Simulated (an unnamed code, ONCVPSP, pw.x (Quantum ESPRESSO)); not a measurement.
# W (Z = 74): does the ONCV potential hold in the solid?

```
Element                 : tungsten (W)
Generator               : ONCVPSP 4.0.1.1 (patched build)
Type                    : optimised norm-conserving Vanderbilt (ONCV)
Functional              : LDA (Perdew-Wang 92)
Relativity              : scalar-relativistic
Frozen core             : [Kr] 4d10 4f14 5s2
Valence charge          : 12
Reference configuration : 5p6 5d4 6s2
Partial waves           : 6s: rc 2.85 bohr, ncon 4, nbas 8, qcut 2.7 1/bohr, 2 projectors, debl 1.7 Ha; 5p: rc 1.95 bohr, ncon 5, nbas 9, qcut 7.5 1/bohr, 3 projectors, debl 1.3 Ha; 5d: rc 2.10 bohr, ncon 3, nbas 7, qcut 5.9 1/bohr, 3 projectors, debl 1.9 Ha
Local potential         : polynomial inside 1.75 bohr (lpopt 5, dvloc0 6 Ha)
Core correction         : Teter function, fcfact 3, rcfact 1.25
```

In the p channel the program set the typed energies aside and used -1.594, 0.250, 1.550 Ha.

Atomic tests: cutoffs needed: 17 Ha and 22 Ha (the cutoffs (Ha) at which the residual kinetic energy of the hardest occupied pseudo-wave falls to 1 and 0.1 mHa per electron); ghost test: no bound ghost flagged; GHOST(+) flagged for s at 73.2 eV; largest excitation error: -52 meV (all-electron minus pseudo) for 5p6 5d5 6s0, out of 4 test configurations.

Crystal test: fcc W in pw.x 7.5, no spin, 14³ k-points, Fermi–Dirac smearing 0.01 Ry, cutoffs 55/220 Ry. The reference is all-electron LAPW (unnamed code) with the same functional, mesh and smearing; V0 and B0 come from Birch–Murnaghan fits to the pressures at five volumes. Errors are pseudo minus all-electron; Δ is the rms difference of the E(V) curves that follow from these fits, minima aligned, over ±6 % about the mean V0. Mesh and smearing are coarse, so the numbers serve the comparison and aren't converged zero-temperature values; the lattice is a test structure that the element need not adopt.

| V (Å³/atom) | P all-electron (GPa) | P pseudo (GPa) |
| --- | --- | --- |
| 14.903 | 17.87 | 16.17 |
| 15.295 | 8.51 | 6.97 |
| 15.687 | 0.24 | -1.17 |
| 16.079 | -7.07 | -8.35 |
| 16.471 | -13.52 | -14.69 |

All-electron: a0 = 3.975 Å (V0 = 15.70 Å³/atom), B0 = 309.7 GPa.

Pseudopotential: mean pressure error (GPa): -1.42; a0 (Å): 3.969; a0 error (%): -0.15; B0 error (%): +0.1; Δ (meV/atom): 4.9. The largest radius (2.85 bohr) exceeds half the bond length (2.65 bohr), so the spheres overlap, which is one possible source of error among others.

At the middle volume, how do free energy and pressure move when the wave cutoff is lowered (ecutrho kept at four times it)?

```
cutoff (Ry)  shift of F (meV/atom)  shift of P (GPa)
         25                 +522.4             -9.18
         33                 +229.4             -7.31
         44                  +21.8             -1.88
```

Input at the middle volume:

```
&control
  calculation='scf', prefix='x', pseudo_dir='./', outdir='./tmp', tstress=.true., disk_io='none'
/
&system
  ibrav=0, nat=1, ntyp=1, ecutwfc=55, ecutrho=220, nbnd=14,
  occupations='smearing', smearing='fd', degauss=0.01
/
&electrons
  conv_thr=1e-09, mixing_beta=0.4, electron_maxstep=70
/
ATOMIC_SPECIES
W 1.0 W.UPF
CELL_PARAMETERS angstrom
  0.00000000 1.98687235 1.98687235
  1.98687235 0.00000000 1.98687235
  1.98687235 1.98687235 0.00000000
ATOMIC_POSITIONS crystal
W 0.0000 0.0000 0.0000
K_POINTS automatic
14 14 14 0 0 0
```

```bash
pw.x < W.scf.in > W.scf.out
```

Lines of the output:

```
Message from routine setup:
     using ibrav=0 with symmetry is DISCOURAGED, use correct ibrav instead
     lattice parameter (alat)  =       5.3099  a.u.
     unit-cell volume          =     105.8611 (a.u.)^3
     number of electrons       =        12.00
     number of Kohn-Sham states=           14
     kinetic-energy cutoff     =      55.0000  Ry
     charge density cutoff     =     220.0000  Ry
     scf convergence threshold =      1.0E-09
     Exchange-correlation= SLA  PW   NOGX NOGC
     number of k points=   104  Fermi-Dirac smearing, width (Ry)=  0.0100
     iteration #  1     ecut=    55.00 Ry     beta= 0.40
     total energy              =     -97.47017027 Ry
     estimated scf accuracy    <       0.02971477 Ry
     iteration #  2     ecut=    55.00 Ry     beta= 0.40
     total energy              =     -97.46971892 Ry
     estimated scf accuracy    <       0.00493473 Ry
     iteration #  3     ecut=    55.00 Ry     beta= 0.40
     total energy              =     -97.47022607 Ry
     estimated scf accuracy    <       0.00022463 Ry
     iteration #  4     ecut=    55.00 Ry     beta= 0.40
     total energy              =     -97.47024079 Ry
     estimated scf accuracy    <       0.00000286 Ry
     iteration #  5     ecut=    55.00 Ry     beta= 0.40
     total energy              =     -97.47024171 Ry
     estimated scf accuracy    <       0.00000017 Ry
     iteration #  6     ecut=    55.00 Ry     beta= 0.40
     total energy              =     -97.47024174 Ry
     estimated scf accuracy    <          1.5E-09 Ry
     iteration #  7     ecut=    55.00 Ry     beta= 0.40
     the Fermi energy is    20.6431 ev
!    total energy              =     -97.47024174 Ry
     estimated scf accuracy    <          7.3E-10 Ry
     smearing contrib. (-TS)   =      -0.00503006 Ry
     The total energy is F=E-TS. E is the sum of the following terms:
     one-electron contribution =      -0.04881315 Ry
     hartree contribution      =       8.57553510 Ry
     xc contribution           =     -18.07147615 Ry
     ewald contribution        =     -87.92045749 Ry
     convergence has been achieved in   7 iterations
          total   stress  (Ry/bohr**3)                   (kbar)     P=      -11.71
     Message from routine punch:
     Nothing written, as per user request (disk_io='none')
```

The run at the middle volume (104 k-points, 7 iterations) took about 8.6 s on one core of a shared host (Intel(R) Xeon(R) Platinum 8488C, 96 threads, 744 GiB, load 47).
